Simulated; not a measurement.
## Straining CO2 (Pa-3): density functionals against G0W0

Does the cheap functional get the change of gap under strain right for CO2 (Pa-3)?

Calculated with an electronic-structure code; a semilocal functional, HSE06 and G0W0, plane waves, PAW.

## (1) Starting point

It takes space group Pa-3 (No. 205, cubic). Conventional cell: a = 5.497 Å, b = 5.497 Å, c = 5.497 Å, α = 90.00°, β = 90.00°, γ = 90.00°. Nearest to C lie 2 O at 1.17 Å. Nearest to O lie 1 C at 1.17 Å. Farther neighbours and most contacts between anions are not listed.

The start is the Materials Project's (PBE, PBE+U or r2SCAN) relaxed structure.

## (2) Unstrained: relaxing the ions

A relaxation at this level of theory: leftover forces would pass straight into the levels.

This step: DFT, PBE, plane waves, PAW; PAW set soft_1.

Input file input.yaml:

```yaml
crystal:
  lattice:
    - [5.49707328, 0.0, 0.0]
    - [0.0, 5.49707328, 0.0]
    - [0.0, 0.0, 5.49707328]
  atoms:
    - { symbol: C, position: [0.0, 0.0, 0.0] }
    - { symbol: C, position: [0.5, 0.0, 0.5] }
    - { symbol: C, position: [0.5, 0.5, 0.0] }
    - { symbol: C, position: [0.0, 0.5, 0.5] }
    - { symbol: O, position: [0.12253698, 0.12253698, 0.12253698] }
    - { symbol: O, position: [0.37746302, 0.87746302, 0.62253698] }
    - { symbol: O, position: [0.62253698, 0.37746302, 0.87746302] }
    - { symbol: O, position: [0.87746302, 0.62253698, 0.37746302] }
    - { symbol: O, position: [0.87746302, 0.87746302, 0.87746302] }
    - { symbol: O, position: [0.62253698, 0.12253698, 0.37746302] }
    - { symbol: O, position: [0.37746302, 0.62253698, 0.12253698] }
    - { symbol: O, position: [0.12253698, 0.37746302, 0.62253698] }
kpoints:
  mp_grid: { grid: [4, 4, 4] }
hamiltonian:
  xc: pbe
  pseudopotentials: { kind: paw, paw: { folder: soft_1 } }
scf:
  occupations: { method: fermi_dirac, width: 0.02 }
relax:
  f_tol: 0.01
output:
  write_density: true
  write_potential: true
  elf: true
  volumetric_format: npy
```

Started as:

```console
$ dft run input.yaml --threads 3 --pin off --max-ram 92160MiB --backend cuda --events-out ev --progress --plain --runs-dir out --devices 1 --max-vram 13GiB
```

Numbers of over 12 decimals in the logs are rounded to 6 here.

Output:

```text
GPUs: using 1 of 1 available (devices: 1).
Engine: dft, x86_64-unknown-linux-gnu
Pseudopotentials: kind: paw
Pseudopotential: C, paw, valence charge 4, recommended cutoff 420 eV (normal), soft_1/C.paw
Pseudopotential: O, paw, valence charge 6, recommended cutoff 420 eV (normal), soft_1/O.paw
Functional definition: PBE
  parameter kappa = 0.804
  parameter beta = 0.066725
  exchange = pbe_x(kappa = kappa, mu = beta*pi^2/3)
  correlation = pbe_c(beta = beta)
device memory: the entry about to start is reckoned to put 2.6 GiB on a device that reports 45.3 GiB free (of which the cap on the GPU budget leaves the run 13.0 GiB)
GPU FFT provider: cuFFT
GPU libraries: cuBLAS 13.8.2, cuFFT 12.4.0, cuSOLVER 12.3.4
Crystal: 12 atoms, lattice volume = 166.110 Å³
Basis set: ecut = 420 eV, 3239 PW (Γ), exchange–correlation on 80×80×80 points (8 copies of the dense FFT grid, shifted against one another)
Bands: 44, of which v1, the nominal top of the filled ones, is band 32 counted from 1 (31 counted from 0)
Symmetry: 24 space group operations
Space group: Pa-3 (ITA 205), of the structure as read, at distance tolerance 5.5e-5 Å
k-points: 11 of 64
Non-local potential: C, projectors of the file, l = 0: 2, l = 1: 2, l = 2: 1
Non-local potential: O, projectors of the file, l = 0: 2, l = 1: 2, l = 2: 1
PAW form: soft (Blöchl's): semilocal exchange-correlation on the pseudo side does not see the compensation charge
PAW one-centre angular grid: C, 110 points (default); XC on 64 Gauss nodes
PAW one-centre angular grid: O, 110 points (default); XC on 64 Gauss nodes
Initial density: superposition of atomic densities (chi_scale 0.1, normalization cell, long waves kept (reshape's long-wave potential 0.02 eV rms))
Initial wavefunctions: pseudopotential atomic-orbital guess
GPU buffer pool allocated for 64000 grid points (all kernels)
GPU transforms: local potential and band sums: pruned to the plane-wave sphere, on 40×40×40
Functional: x = pbe(κ = 0.804, μ = 0.219515), c = pbe(β = 0.066725)
SCF iter   1: F=—  HF=-5543.044611 eV  |F-HF|=—  |Δ(HF+E_count)|=         —  Δρ=1.00e-1  dr2=1.21e1  ethr=3.10e-3  ⟨swp⟩=7.5  Hψ=2251  notcnv=0
preconditioner: auto → Resta (q_TF=auto, 2.327 Å⁻¹)  ε∞=2.9  [insulator: Δε(μ)=7.892 eV  Ē_g=16.625 eV  σ=0.020 eV  W_gap=1.00  n_scr=32 (ndim 8)  ℏωp=23.0 eV  f_vac=0.064  D(μ)=0.00/eV (n_scr^D=0)  ε∞_Penn≈2.9]
SCF iter   2: F=—  HF=-5539.934372 eV  |F-HF|=—  |Δ(HF+E_count)|=    3.11e0  Δρ=4.22e-2  dr2=1.60e0  ethr=3.10e-3  ⟨swp⟩=3.0  Hψ=1079  notcnv=0  defer=48
SCF iter   3: F=—  HF=-5539.574414 eV  |F-HF|=—  |Δ(HF+E_count)|=   3.60e-1  Δρ=1.70e-2  dr2=3.49e-1  ethr=2.50e-3  ⟨swp⟩=2.4  Hψ=782  notcnv=0  defer=48
[...]
device memory: the entry about to start is reckoned to put 3.1 GiB on a device that reports 45.2 GiB free (of which the cap on the GPU budget leaves the run 13.0 GiB)
NSCF: frozen V_eff on 11 k-points
[...]
SCF converged after 3 iterations
Free energy (F): -5539.526608 eV
Harris-Foulkes:  -5539.526608 eV  (|F-HF|=3.74e-9)
Internal energy: -5539.526608 eV  (E = F + TS)
E sigma→0 (E₀):  -5539.526608 eV
Fermi energy:    1.796534 eV
--- Per-component energies (eV) ---
  E_band       = -568.288002
  E_kinetic    = 1680.542086
  E_local      = -4591.606718  (includes V_loc(G=0)·N_el)
  E_nonlocal   = 519.544611
  E_hartree    = 1571.515149
  E_xc         = -744.463072
  E_vxc        = -939.483230  (∫ρ·V_xc dr)
  E_paw        = -1703.552672  (= ΣΔE_a)
  E_vpaw       = -380.318974  (= ΣTr[D̂ρ^β])
  E_aug_tail   = 0.006179  (compensation charges beyond the density's cutoff)
  E_ewald      = -2271.512170
  E_smearing   = -0.000000  (= −TS)
  E_closure    = 0.000000  (closes the sum)
  Σ components = -5539.526608   (vs F -5539.526608, Δ=0.00e0)
--- Forces (eV/Å), atoms counted from 1 ---
  atom   1  C      0.00000000    -0.00000000     0.00000000
  atom   2  C      0.00000000    -0.00000000    -0.00000000
  atom   3  C     -0.00000000    -0.00000000     0.00000000
  atom   4  C     -0.00000000    -0.00000000     0.00000000
  atom   5  O      0.00560782     0.00560782     0.00560782
  atom   6  O     -0.00560782    -0.00560782     0.00560782
  atom   7  O      0.00560782    -0.00560782    -0.00560782
  atom   8  O     -0.00560782     0.00560782    -0.00560782
  atom   9  O     -0.00560782    -0.00560782    -0.00560782
  atom  10  O      0.00560782     0.00560782    -0.00560782
  atom  11  O     -0.00560782     0.00560782     0.00560782
  atom  12  O      0.00560782    -0.00560782     0.00560782
  max |Σ_I F_I| component: 8.67e-19 eV/Å
--- Band table (eV; the first three rows and the last of 11) ---
  k-point 0: bands = [... 28 lower, -1.8756, -1.8756, -1.6497, -1.6497, 5.2125, 6.2921, 6.2921, 6.2921, ... 8 higher]
  k-point 1: bands = [... 28 lower, -1.9112, -1.8253, -1.7668, -1.6687, 5.6276, 6.2316, 6.3849, 6.4280, ... 8 higher]
  k-point 2: bands = [... 28 lower, -1.9922, -1.9922, -1.7318, -1.7318, 6.2318, 6.2318, 6.4869, 6.4869, ... 8 higher]
  k-point 10: bands = [... 28 lower, -2.0116, -2.0116, -2.0116, -2.0116, 6.2194, 6.2194, 6.2194, 6.2194, ... 8 higher]
--- Relaxed structure (3 steps of the walk, 3 accepted, 0 SCFs on fresh bases) ---
  F+E_penalty+E_count = -5539.52660783 eV   max|allowed force component| = 5.608e-3 eV/Å
  atoms:
    - { symbol: C, position: [0, 0, 0] }
    - { symbol: C, position: [0.5, 0, 0.5] }
    - { symbol: C, position: [0.5, 0.5, 0] }
    - { symbol: C, position: [0, 0.5, 0.5] }
    - { symbol: O, position: [0.122637, 0.122637, 0.122637] }
    - { symbol: O, position: [0.377363, 0.877363, 0.622637] }
    - { symbol: O, position: [0.622637, 0.377363, 0.877363] }
    - { symbol: O, position: [0.877363, 0.622637, 0.377363] }
    - { symbol: O, position: [0.877363, 0.877363, 0.877363] }
    - { symbol: O, position: [0.622637, 0.122637, 0.377363] }
    - { symbol: O, position: [0.377363, 0.622637, 0.122637] }
    - { symbol: O, position: [0.122637, 0.377363, 0.622637] }
```

Elapsed: 4.8 s, on 1 × NVIDIA H100 80GB HBM3 (shared by 6 runs) with 3 threads of AMD EPYC 7R13 (Zen 3), shared host; peak memory 0.96 GiB.

Hardly anything moved in the relaxation; the energy changed by under 0.2 meV an atom.

## (3) Unstrained: PBE

Input file input.yaml:

```yaml
crystal:
  lattice:
    - [5.49707328, 0.0, 0.0]
    - [0.0, 5.49707328, 0.0]
    - [0.0, 0.0, 5.49707328]
  atoms:
    - { symbol: C, position: [0.0, 0.0, 0.0] }
    - { symbol: C, position: [0.5, 0.0, 0.5] }
    - { symbol: C, position: [0.5, 0.5, 0.0] }
    - { symbol: C, position: [0.0, 0.5, 0.5] }
    - { symbol: O, position: [0.1226372784, 0.1226372784, 0.1226372784] }
    - { symbol: O, position: [0.3773627216, 0.8773627216, 0.6226372784] }
    - { symbol: O, position: [0.6226372784, 0.3773627216, 0.8773627216] }
    - { symbol: O, position: [0.8773627216, 0.6226372784, 0.3773627216] }
    - { symbol: O, position: [0.8773627216, 0.8773627216, 0.8773627216] }
    - { symbol: O, position: [0.6226372784, 0.1226372784, 0.3773627216] }
    - { symbol: O, position: [0.3773627216, 0.6226372784, 0.1226372784] }
    - { symbol: O, position: [0.1226372784, 0.3773627216, 0.6226372784] }
kpoints:
  mp_grid: { grid: [4, 4, 4] }
  band_path:
    path:
      - [0.0, 0.0, 0.0]
      - [0.0, 0.5, 0.0]
      - [0.5, 0.5, 0.0]
      - [0.5, 0.5, 0.5]
      - [0.5, 0.0, 0.0]
    npoints: 1
hamiltonian:
  xc: pbe
  pseudopotentials: { kind: paw, paw: { folder: soft_1 } }
scf:
  occupations: { method: fermi_dirac, width: 0.02 }
  n_extra_bands: 8
output:
  eigenvalues: true
  forces: true
  stress: true
  write_density: true
  write_potential: true
  elf: true
  volumetric_format: npy
```

Output:

```text
[...]
GPUs: using 1 of 1 available (devices: 1).
[...]
GPU FFT provider: cuFFT
GPU libraries: cuBLAS 13.8.2, cuFFT 12.4.0, cuSOLVER 12.3.4
Crystal: 12 atoms, lattice volume = 166.110 Å³
Basis set: ecut = 420 eV, 3239 PW (Γ), exchange–correlation on 80×80×80 points (8 copies of the dense FFT grid, shifted against one another)
Bands: 40, of which v1, the nominal top of the filled ones, is band 32 counted from 1 (31 counted from 0)
Symmetry: 24 space group operations
[...]
k-points: 11 of 64
[...]
GPU buffer pool allocated for 64000 grid points (all kernels)
[...]
SCF iter   1: F=—  HF=-5543.020386 eV  |F-HF|=—  |Δ(HF+E_count)|=         —  Δρ=1.00e-1  dr2=1.20e1  ethr=3.10e-3  ⟨swp⟩=6.8  Hψ=2012  notcnv=0
[...]
SCF iter   8: F=-5539.526608 eV  HF=-5539.526608 eV  |F-HF|=1.65e-8  |Δ(HF+E_count)|=   1.35e-7  Δρ=7.50e-6  dr2=5.74e-8  ethr=1.56e-10  ⟨swp⟩=15.5  Hψ=4045  notcnv=0
SCF 1 converged in 8 iterations: F = -5539.526608 eV  dr2 = 5.74e-8
[...]
NSCF: frozen V_eff on 5 k-points
SCF converged after 8 iterations
Free energy (F): -5539.526608 eV
[...]
Internal energy: -5539.526608 eV  (E = F + TS)
E sigma→0 (E₀):  -5539.526608 eV
Fermi energy:    1.796601 eV
[...]
--- Forces (eV/Å), atoms counted from 1 ---
  atom   1  C      0.00000000    -0.00000000    -0.00000000
  atom   2  C      0.00000000    -0.00000000     0.00000000
  atom   3  C      0.00000000    -0.00000000    -0.00000000
  atom   4  C      0.00000000     0.00000000    -0.00000000
  atom   5  O      0.00575354     0.00575354     0.00575354
  atom   6  O     -0.00575354    -0.00575354     0.00575354
  atom   7  O      0.00575354    -0.00575354    -0.00575354
  atom   8  O     -0.00575354     0.00575354    -0.00575354
  atom   9  O     -0.00575354    -0.00575354    -0.00575354
  atom  10  O      0.00575354     0.00575354    -0.00575354
  atom  11  O     -0.00575354     0.00575354     0.00575354
  atom  12  O      0.00575354    -0.00575354     0.00575354
  max |Σ_I F_I| component: 5.20e-18 eV/Å
--- Stress (GPa, compression-positive) ---
        2.224192       0.000000       0.000000
        0.000000       2.224192       0.000000
        0.000000       0.000000       2.224192
  P = ⅓ Tr σ = 2.2242 GPa (22.242 kbar)
--- Band table (eV; the first three rows and the last of 11) ---
  k-point 0: bands = [... 28 lower, -1.8755, -1.8755, -1.6496, -1.6496, 5.2125, 6.2922, 6.2922, 6.2922, ... 4 higher]
  k-point 1: bands = [... 28 lower, -1.9110, -1.8252, -1.7666, -1.6686, 5.6276, 6.2316, 6.3850, 6.4281, ... 4 higher]
  k-point 2: bands = [... 28 lower, -1.9921, -1.9921, -1.7317, -1.7317, 6.2319, 6.2319, 6.4870, 6.4870, ... 4 higher]
  k-point 10: bands = [... 28 lower, -2.0115, -2.0115, -2.0115, -2.0115, 6.2195, 6.2195, 6.2195, 6.2195, ... 4 higher]
```

Wall time 6.8 s (1 × NVIDIA H100 80GB HBM3 (shared by 6 runs) with 3 threads); peak memory 0.92 GiB; 6.4 s of CPU time.

The column dr2 measures how far the density is from self-consistency, as an energy; F and HF (Harris–Foulkes) agree once it is small.

This step gave:

```yaml
pressure: 2.224 GPa
gap: 6.862 eV
valence_top_at: Γ
conduction_bottom_at: Γ
least_direct_gap: 6.862 eV
```

The gap is direct, at Γ.

## (4) Unstrained: G0W0

G0W0 replaces the xc potential by the self-energy, built once from these orbitals. Only a window of levels is corrected, while the sums run over the empty bands that the input names. This step takes PAW set soft_1 files.

This step: G0W0 on PBE, plane waves, PAW; PAW set soft_1.

input.yaml, the sections that differ from step 3:

```yaml
kpoints:
  mp_grid: { grid: [2, 2, 2] }
scf:
  occupations: { method: fixed }
gw:
  n_empty_bands: 624
  ecut_chi: 140
  qp_bands: [v4, c4]
  qp_kpoints: band_edges
  screening: { model: contour_deformation }
# crystal, hamiltonian: as in step 3
# output: removed
```

Output:

```text
GPUs: using 1 of 1 available (devices: 1).
[...]
concurrent solve slots: 2 of 3 are kept, ahead of what memory takes: no pass of the eigensolver takes more rounds on 2
[...]
GPU FFT provider: cuFFT
GPU libraries: cuBLAS 13.8.2, cuFFT 12.4.0, cuSOLVER 12.3.4
Crystal: 12 atoms, lattice volume = 166.110 Å³
Basis set: ecut = 420 eV, 3239 PW (Γ)
Bands: 44, of which v1, the nominal top of the filled ones, is band 32 counted from 1 (31 counted from 0)
Symmetry: 24 space group operations
[...]
k-points: 4 of 8
[...]
GPU buffer pool allocated for 64000 grid points (all kernels)
[...]
SCF iter   1: F=—  HF=-5543.015361 eV  |F-HF|=—  |Δ(HF+E_count)|=         —  Δρ=1.00e-1  dr2=1.20e1  ethr=3.10e-3  ⟨swp⟩=4.2  Hψ=614  notcnv=0  defer=21
[...]
SCF iter   8: F=-5539.522195 eV  HF=-5539.522195 eV  |F-HF|=1.46e-8  |Δ(HF+E_count)|=   1.48e-7  Δρ=6.46e-6  dr2=4.63e-8  ethr=1.56e-10  ⟨swp⟩=9.0  Hψ=853  notcnv=0
SCF 1 converged in 8 iterations: F = -5539.522195 eV  dr2 = 4.63e-8
[...]
G₀W₀ screening: q 1/4
[... further progress lines ...]
SCF converged after 8 iterations
Free energy (F): -5539.522195 eV
[...]
Internal energy: -5539.522195 eV  (E = F + TS)
E sigma→0 (E₀):  -5539.522195 eV
Fermi energy:    -1.649602 eV
[...]
--- Band table (eV) ---
  k-point 0: bands = [... 28 lower, -1.8756, -1.8756, -1.6496, -1.6496, 5.2122, 6.2921, 6.2921, 6.2921, ... 8 higher]
  k-point 1: bands = [... 28 lower, -1.9921, -1.9921, -1.7318, -1.7318, 6.2318, 6.2318, 6.4869, 6.4869, ... 8 higher]
  k-point 2: bands = [... 28 lower, -1.9602, -1.9602, -1.9602, -1.9602, 6.2315, 6.2315, 6.2315, 6.2315, ... 8 higher]
  k-point 3: bands = [... 28 lower, -2.0115, -2.0115, -2.0115, -2.0115, 6.2195, 6.2195, 6.2195, 6.2195, ... 8 higher]
--- G₀W₀: contour deformation, 5 samples at zero and on the imaginary axis and 0 off it, 8 q-points, 624 empty bands' worth ---
  eigenvalues of the whole cell's RPA ε∞ on this k-mesh (on a slab, of 1 + 4πα/V) = 1.9482, 1.9482, 1.9482; static W/v taken at q = 0 is 0.513302
  gw.qp_kpoints: band_edges: 4 of 4 stored k-points solved, in 1 pass; an edge of the gap read off the rows below is read off those points alone
    ik  band        ε_KS         Σx   Σc(E_QP)       V_xc       Z   E_QP_lin       E_QP  E_QP is
     0    29     -1.8756   -25.8725     3.2484   -20.4122  0.8144    -4.1249    -4.0873  root
     0    30     -1.8756   -25.8725     3.2484   -20.4122  0.8144    -4.1249    -4.0873  root
     0    31     -1.6496   -26.2216     3.2217   -20.8394  0.8142    -3.8448    -3.8100  root
     0    32     -1.6496   -26.2216     3.2217   -20.8394  0.8142    -3.8448    -3.8100  root
     0    33      5.2122    -6.4800    -3.3013   -11.2744  0.8779     6.7164     6.7053  root
     0    34      6.2921   -11.0089    -3.4056   -17.3060  0.8387     9.2344     9.1836  root
     0    35      6.2921   -11.0089    -3.4056   -17.3060  0.8387     9.2344     9.1836  root
     0    36      6.2921   -11.0089    -3.4056   -17.3060  0.8387     9.2344     9.1836  root
[...]
3    33      6.2195   -10.9002    -3.3877   -17.1566  0.8395     9.1375     9.0882  root
     3    34      6.2195   -10.9002    -3.3877   -17.1566  0.8395     9.1375     9.0882  root
     3    35      6.2195   -10.9002    -3.3877   -17.1566  0.8395     9.1375     9.0882  root
     3    36      6.2195   -10.9002    -3.3877   -17.1566  0.8395     9.1375     9.0882  root
```

Elapsed: 12 s, on 1 × NVIDIA H100 80GB HBM3 (shared by 6 runs) with 3 threads; peak memory 1.3 GiB; 11 s of CPU time.

This step gave:

| Property | Result |
| --- | --- |
| bands summed | 656 |
| RPA ε∞ on this mesh (eigenvalues) | 1.948, 1.948, 1.948 |
| plane waves in the screening matrix | 619 |
| q-points in the mesh | 8 |
| G0W0 gap on the mesh | 10.52 eV |
| k of the valence top | 0, 0, 0 |
| k of the conduction bottom | 0, 0, 0 |
| starting gap on the mesh | 6.862 eV |
| Z at the valence top | 0.8142 |
| Z at the conduction bottom | 0.8779 |
| least direct G0W0 gap on the computed points | 10.52 eV |

The gap on the mesh goes from 6.86 eV to 10.52 eV, a correction of +3.65 eV. Between the two edge states, bare exchange in place of the xc potential would open the gap by 10.18 eV, and correlation takes back 6.52 eV.

## (5) Unstrained: HSE06

The screened hybrid is the usual rung above semilocal functionals: a quarter of exact exchange, cut off beyond a few ångström.

This step: DFT, HSE06, plane waves, PAW; PAW set soft_1.

Edit input.yaml of step 4 so:

```diff
@@ -20,4 +20,12 @@
   mp_grid: { grid: [2, 2, 2] }
+  band_path:
+    path:
+      - [0.0, 0.0, 0.0]
+      - [0.0, 0.5, 0.0]
+      - [0.5, 0.5, 0.0]
+      - [0.5, 0.5, 0.5]
+      - [0.5, 0.0, 0.0]
+    npoints: 1
 hamiltonian:
-  xc: pbe
+  xc: hse06
   pseudopotentials: { kind: paw, paw: { folder: soft_1 } }
@@ -25,7 +33,4 @@
   occupations: { method: fixed }
-gw:
-  n_empty_bands: 624
-  ecut_chi: 140
-  qp_bands: [v4, c4]
-  qp_kpoints: band_edges
-  screening: { model: contour_deformation }
+  n_extra_bands: 8
+output:
+  eigenvalues: true
```

Output:

```text
[...]
exact exchange: scf.exx.singularity resolves to wigner_seitz, which cuts the screened interaction at the faces of the exchange supercell's Wigner-Seitz cell, so that each pair interacts once, at the shortest of its separations (the periodic images that this leaves out come, for a point-like exchange hole, to about 0.002 eV on a filled level). The cut falls within the interaction's reach, and what an exchange supercel [...]
GPUs: using 1 of 1 available (devices: 1).
[...]
davidson cushion auto → on  (no smearing: the cushion is to keep the highest requested band from converging to the state above it; pin scf.eigensolver.cushion to override)
[...]
GPU FFT provider: cuFFT
GPU libraries: cuBLAS 13.8.2, cuFFT 12.4.0, cuSOLVER 12.3.4
Crystal: 12 atoms, lattice volume = 166.110 Å³
Basis set: ecut = 420 eV, 3239 PW (Γ)
Bands: 40, of which v1, the nominal top of the filled ones, is band 32 counted from 1 (31 counted from 0)
Symmetry: 24 space group operations
[...]
hybrid outer 2: dexx = +9.517e-7 eV, tail = 2.73e-8 eV, Δε = 8.21e-4 eV (about 1.81e-5 eV left of the loop's levels)
[...]
hybrid SCF converged: 2 outer / 10 inner (+5 warm-up), last move |dexx| = 9.52e-7 eV, tail = 2.73e-8 eV
Stability not checked: this state was not tested for a lower state beside it, because the functional holds exact exchange (a hybrid, or Hartree-Fock), whose exchange loop this test does not read (fock_operator; see scf.lower_state_search)
Free energy (F): -5537.026703 eV
Frozen-core exchange: fock
[...]
Internal energy: -5537.026703 eV  (E = F + TS)
E sigma→0 (E₀):  -5537.026703 eV
Fermi energy:    -2.890862 eV
[...]
--- Band table (eV) ---
  k-point 0: bands = [... 28 lower, -3.1325, -3.1325, -2.8909, -2.8909, 5.7243, 7.0596, 7.0596, 7.0596, ... 4 higher]
  k-point 1: bands = [... 28 lower, -3.2580, -3.2580, -2.9798, -2.9798, 6.9799, 6.9799, 7.2355, 7.2355, ... 4 higher]
  k-point 2: bands = [... 28 lower, -3.2251, -3.2251, -3.2251, -3.2251, 6.9714, 6.9714, 6.9714, 6.9714, ... 4 higher]
  k-point 3: bands = [... 28 lower, -3.2753, -3.2753, -3.2753, -3.2753, 6.9770, 6.9770, 6.9770, 6.9770, ... 4 higher]
```

Run time: 17 s. Hardware: 1 × NVIDIA H100 80GB HBM3 (shared by 6 runs) with 3 threads; peak memory 1.1 GiB.

Numbers from this step:

* gap: 8.615 eV
* valence top at: Γ
* conduction bottom at: Γ
* least direct gap: 8.615 eV
* exact-exchange fraction: 0.25

The gap stands +1.75 eV against PBE.

[end of part 1 of 4]

[Paths, hosts, dates, memory and timing lines, banners, echoed tables and standing remarks are left out of the program output.]

[Logs are printed without paths, hosts, clocks, repeated set-up lines and the standing remarks that a program may print on its own settings, such as how far it seeks lower states.]

[Runs of the session that timed out or met a known fault of the program may be left out.]

[Cells called generated may have been cut or substituted from an entry of the Crystallography Open Database or the Materials Project.]

[Hosts, paths, dates, database ids (printed as entryN), source tags and the programs' standing remarks are cut or masked in the printed files.]
